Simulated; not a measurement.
6 insulators and semiconductors (one withheld from the table), relaxed with r2SCAN and computed in a PAW code, in order of their electronic dielectric constant. No spin polarisation and no zero-point or thermal motion.

| solid | mean ε∞, r2SCAN | gap, r2SCAN (eV) | gap, HSE06 (eV) | gap, PBE0 (eV) | PBE0 − HSE06 (eV) |
| --- | --- | --- | --- | --- | --- |
| BN (wurtzite) | 4.5 | 5.75 | 6.53 | 7.29 | +0.76 |
| ZrO2 (fluorite) | 5.3 | 3.89 | 4.98 | 5.73 | +0.75 |
| TlBr (CsCl type) | 5.5 | 2.33 | 2.58 | 3.22 | +0.64 |
| SiC (zincblende) | 6.5 | 1.71 | 2.23 | 2.95 | +0.72 |
| PbS (rocksalt) | 14.0 | 0.69 | 0.88 | 1.45 | +0.57 |

**Question.** PbTiO3 (cubic perovskite) has a = 3.935 Å and an r2SCAN gap of 1.92 eV. Estimate its row.

**Answer.**
```tsv
solid	mean ε∞, r2SCAN	gap, r2SCAN (eV)	gap, HSE06 (eV)	gap, PBE0 (eV)	PBE0 − HSE06 (eV)
PbTiO3 (cubic perovskite)	7.6	1.92	2.72	3.43	+0.71
```

HSE06 opens the r2SCAN gap by 0.18 to 1.09 eV; the correlation with 1/ε∞ is 0.52, and six solids can't settle a trend.

Spin-orbit coupling is left out; in compounds of Pb, Bi, Tl or Hg it can lower a gap by up to about 1 eV, split its edges or invert the bands.

The meshes of the hybrids are coarse, so their gaps aren't converged to the digits shown.

Timing: 46 timed runs behind this (inputs of 2 to 5 atoms) took 0.42 to 42 s of wall time each (median 5.9 s), on 2 to 4 threads of various Arm Neoverse and Intel Xeon processors (where recorded). For example: PBE band structure (6 runs), 0.42 to 2.2 s each; HSE06 single point (6 runs), 13 to 40 s each. This isn't a like-for-like benchmark. Some hosts were shared, and the program was a development build.
